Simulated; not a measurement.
Input

```yaml
crystal:
  lattice:
    - [-1.5848038465, 1.5848038465, 1.5848038465]
    - [1.5848038465, -1.5848038465, 1.5848038465]
    - [1.5848038465, 1.5848038465, -1.5848038465]
  atoms:
    - { symbol: W, position: [0.0, 0.0, 0.0] }
hamiltonian:
  xc: r2scan
  pseudopotentials:
    kind: paw
    paw:
      W: "pseudopotentials/W.paw"
basis:
  ecutwfc: 500
  fft_grid_basis: typed
kpoints:
  mp_grid: { grid: [14, 14, 14], shift: [0, 0, 0] }
magnetization:
  spin_polarized: false
scf:
  occupations: { method: methfessel_paxton, width: 0.2 }
  lower_state_search: "off"
output:
  stress: true
```

Output

```
Engine: dft, x86_64-unknown-linux-gnu
Pseudopotentials: kind: paw
Pseudopotential: W, paw, valence charge 14, recommended cutoff 500 eV (meta_gga) 
Functional definition: r2SCAN
  parameter k0 = 0.174
  parameter k1 = 0.065
  parameter a1 = 4.9479
  exchange = r2scan_x(k0 = k0, k1 = k1, a1 = a1)
  correlation = r2scan_c
Crystal: 1 atoms, lattice volume = 15.922 Å³
Basis set: ecut = 500 eV, 381 PW (Γ), exchange–correlation on 96×96×96 points (64 copies of the dense FFT grid, shifted against one another)
Bands: 11, of which v1, the nominal top of the filled ones, is band 7 counted from 1 (6 counted from 0)
Symmetry: 48 space group operations
Space group: Im-3m (ITA 229), of the structure as read, at distance tolerance 2.5e-5 Å
k-points: 104 of 2744
Non-local potential: W, projectors of the file, l = 0: 3, l = 1: 2, l = 2: 2, l = 3: 1
PAW form: soft (Blöchl's): semilocal exchange-correlation on the pseudo side does not see the compensation charge
PAW frozen core: W, regenerated for the run's functional (the file was generated under x = pbe(κ = 0.804, μ = 0.2195149727645171), c = pbe(β = 0.06672455060314922))
PAW one-centre angular grid: W, 590 points (default); XC on 160 Gauss nodes
Initial density: superposition of atomic densities (neutral atoms: chi_scale 0, normalization atom), corrected by the library's trained network
Initial wavefunctions: pseudopotential atomic-orbital guess
Functional: x = r2scan, c = r2scan; τ floored in thin density (d = 2e-4 eV/Å³)
SCF iter   1: F=—  HF=-10397.274216 eV  |F-HF|=—  |Δ(HF+E_count)|=         —  Δρ=6.00e-3  dr2=1.61e-3  dr2_τ=5.19e-2  ethr=1.77e-3  ⟨swp⟩=5.0  Hψ=6041  notcnv=0
SCF iter   2: F=—  HF=-10397.291375 eV  |F-HF|=—  |Δ(HF+E_count)|=   1.72e-2  S|Δr|=    0.00e0  Δρ=3.63e-3  dr2=5.15e-4  dr2_τ=1.39e-4  ethr=1.15e-5  ⟨swp⟩=2.1  Hψ=2615  notcnv=0
SCF iter   3: F=—  HF=-10397.291987 eV  |F-HF|=—  |Δ(HF+E_count)|=   6.13e-4  S|Δr|=    0.00e0  Δρ=3.89e-4  dr2=1.46e-5  dr2_τ=9.63e-6  ethr=3.68e-6  ⟨swp⟩=3.0  Hψ=1838  notcnv=0
SCF iter   4: F=—  HF=-10397.291982 eV  |F-HF|=—  |Δ(HF+E_count)|=   5.48e-6  S|Δr|=    0.00e0  Δρ=1.37e-4  dr2=8.47e-7  dr2_τ=5.45e-7  ethr=1.04e-7  ⟨swp⟩=2.5  Hψ=1775  notcnv=0
SCF iter   5: F=-10397.291982 eV  HF=-10397.291982 eV  |F-HF|=9.69e-9  |Δ(HF+E_count)|=   4.90e-7  S|Δr|=    0.00e0  Δρ=3.36e-5  dr2=4.99e-8  dr2_τ=1.29e-8  ethr=7.14e-10  ⟨swp⟩=4.8  Hψ=3856  notcnv=0
SCF 1 converged in 5 iterations: F = -10397.291982 eV  dr2 = 4.99e-8
SCF converged after 5 iterations
Stability not checked: this state was not tested for a lower state beside it, because cold or Methfessel-Paxton smearing, or corrected tetrahedra, fill the levels in a way that the test cannot read (fill_not_monotonic; see scf.lower_state_search)
Free energy (F): -10397.291982 eV
Harris-Foulkes:  -10397.291982 eV  (|F-HF|=9.69e-9)
Internal energy: -10397.290699 eV  (E = F + TS)
E sigma→0 (E₀):  -10397.291662 eV
Entropy (-TS):   -0.001283 eV (-1.283 meV/atom)
Fermi energy:    22.434672 eV
--- Per-component energies (eV) ---
  E_band       = -97.648721
  E_kinetic    = 450.679944
  E_local      = -602.027267  (includes V_loc(G=0)·N_el)
  E_nonlocal   = 0.856375
  E_hartree    = 216.272492
  E_xc         = -249.136666
  E_vxc        = -259.988056  (∫ρ·V_xc dr)
  E_paw        = -8593.096645  (= ΣΔE_a)
  E_vpaw       = -133.108689  (= ΣTr[D̂ρ^β])
  E_aug_tail   = -0.000056  (compensation charges beyond the density's cutoff)
  E_vtau       = 13.394774  (kinetic-family band-sum trace: ∫τ·v_τ [+ j·A + Jᵃ·Aᵃ] dr)
  E_ewald      = -1620.250928
  E_core_change = -0.587949  (= ΣΔE_core)
  E_smearing   = -0.001283  (= −TS)
  E_closure    = -0.000000  (closes the sum)
  Σ components = -10397.291982   (vs F -10397.291982, Δ=0.00e0)
--- Stress (GPa, compression-positive) ---
        0.178177       0.000000      -0.000000
       -0.000000       0.178177      -0.000000
        0.000000      -0.000000       0.178177
  P = ⅓ Tr σ = 0.1782 GPa (1.782 kbar)
```

Launched by

```sh
dft run input.yaml --threads 2 --pin off --max-ram 5120MiB --backend cpu --events-out ev --progress --plain --runs-dir out
```

On 2 threads of Intel(R) Xeon(R) 6975P-C (Granite Rapids) (shared host) this took about 1.2 s of wall time and 1.8 s of CPU time, with 0.39 GiB at the peak.
